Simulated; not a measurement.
Input

```yaml
crystal:
  lattice:
    - [2.9009535275, 0.0, 0.0]
    - [-1.4504767637, 2.51229945, 0.0]
    - [0.0, 0.0, 4.5953012972]
  atoms:
    - { symbol: Ti, position: [0.3333333333, 0.6666666667, 0.25] }
    - { symbol: Ti, position: [0.6666666667, 0.3333333333, 0.75] }
hamiltonian:
  xc: pbesol
  pseudopotentials:
    kind: paw
    paw:
      Ti: "pseudopotentials/Ti.paw"
basis:
  ecutwfc: 420
  fft_grid_basis: typed
kpoints:
  mp_grid: { grid: [20, 20, 11], shift: [0, 0, 0] }
magnetization:
  spin_polarized: false
scf:
  occupations: { method: fermi_dirac, width: 0.1 }
```

Output

```
Warning: the record states the generating functional pbe (its physics header spells it `PBE`), which answers neither for hamiltonian.xc's functional nor for the pbesol family's — results may be inconsistent (PPs are generated against a specific XC)
Engine: dft, x86_64-unknown-linux-gnu
Pseudopotentials: kind: paw
Pseudopotential: Ti, paw, valence charge 12, recommended cutoff 420 eV (normal) 
Functional definition: PBEsol
  exchange = pbesol_x
  correlation = pbesol_c
Crystal: 2 atoms, lattice volume = 33.491 Å³
Basis set: ecut = 420 eV, 627 PW (Γ)
Bands: 16, of which v1, the nominal top of the filled ones, is band 12 counted from 1 (11 counted from 0)
Symmetry: 24 space group operations
Space group: P63/mmc (ITA 194), of the structure as read, at distance tolerance 3.2e-5 Å
k-points: 264 of 4400
Non-local potential: Ti, projectors of the file, l = 0: 3, l = 1: 2, l = 2: 3, l = 3: 1
PAW form: soft (Blöchl's): semilocal exchange-correlation on the pseudo side does not see the compensation charge
PAW frozen core: Ti, regenerated for the run's functional, and the local potential with it (the file was generated under x = pbe(κ = 0.804, μ = 0.2195149727645171), c = pbe(β = 0.06672455060314922))
PAW one-centre angular grid: Ti, 590 points (default); XC on 64 Gauss nodes
Initial density: superposition of atomic densities (neutral atoms: chi_scale 0, normalization atom), corrected by the library's trained network
Initial wavefunctions: pseudopotential atomic-orbital guess
Functional: x = pbesol(κ = 0.804, μ = 0.12345679012345678), c = pbesol(β = 0.046)
SCF iter   1: F=—  HF=-4947.833456 eV  |F-HF|=—  |Δ(HF+E_count)|=         —  Δρ=7.79e-3  dr2=1.56e-2  ethr=1.77e-3  ⟨swp⟩=3.6  Hψ=16987  notcnv=0
SCF iter   2: F=—  HF=-4947.828901 eV  |F-HF|=—  |Δ(HF+E_count)|=   4.56e-3  Δρ=3.49e-3  dr2=3.25e-3  ethr=6.49e-5  ⟨swp⟩=2.1  Hψ=7121  notcnv=0
SCF iter   3: F=—  HF=-4947.828005 eV  |F-HF|=—  |Δ(HF+E_count)|=   8.96e-4  Δρ=3.10e-4  dr2=1.05e-5  ethr=1.35e-5  ⟨swp⟩=3.0  Hψ=8399  notcnv=0
SCF iter   4: F=—  HF=-4947.828010 eV  |F-HF|=—  |Δ(HF+E_count)|=   4.50e-6  Δρ=3.66e-5  dr2=1.41e-7  ethr=4.39e-8  ⟨swp⟩=2.0  Hψ=7099  notcnv=0
iter 5 did not close the SCF: its close was put off for the readings that it lacked (scf_convergence_deferred on its scf_iter line)
SCF iter   5: F=-4947.828010 eV  HF=-4947.828010 eV  |F-HF|=1.42e-9  |Δ(HF+E_count)|=   2.57e-7  Δρ=3.33e-6  dr2=2.23e-9  ethr=5.87e-10  ⟨swp⟩=2.1  Hψ=5651  notcnv=0
SCF iter   6: F=-4947.828010 eV  HF=-4947.828010 eV  |F-HF|=1.42e-10  |Δ(HF+E_count)|=  6.46e-10  Δρ=9.23e-7  dr2=1.79e-10  ethr=9.30e-12  ⟨swp⟩=1.0  Hψ=12827  notcnv=0
SCF 1 converged in 6 iterations: F = -4947.828010 eV  dr2 = 1.79e-10
SCF converged after 6 iterations
Free energy (F): -4947.828010 eV
Harris-Foulkes:  -4947.828010 eV  (|F-HF|=1.42e-10)
Internal energy: -4947.753871 eV  (E = F + TS)
E sigma→0 (E₀):  -4947.790940 eV
Entropy (-TS):   -0.074139 eV (-37.070 meV/atom)
Fermi energy:    13.816046 eV
--- Per-component energies (eV) ---
  E_band       = -300.483796
  E_kinetic    = 546.107691
  E_local      = -1586.397809  (includes V_loc(G=0)·N_el)
  E_nonlocal   = 18.825803
  E_hartree    = 652.930624
  E_xc         = -193.852888
  E_vxc        = -243.611678  (∫ρ·V_xc dr)
  E_paw        = -2045.133929  (= ΣΔE_a)
  E_vpaw       = -341.268866  (= ΣTr[D̂ρ^β])
  E_aug_tail   = 0.000212  (compensation charges beyond the density's cutoff)
  E_ewald      = -2340.512344
  E_core_change = 0.278769  (= ΣΔE_core)
  E_smearing   = -0.074139  (= −TS)
  E_closure    = 0.000000  (closes the sum)
  Σ components = -4947.828010   (vs F -4947.828010, Δ=0.00e0)
```

The run behind this (2 atoms in its input) took 6 s on one thread (processor not recorded). The program was a development build.
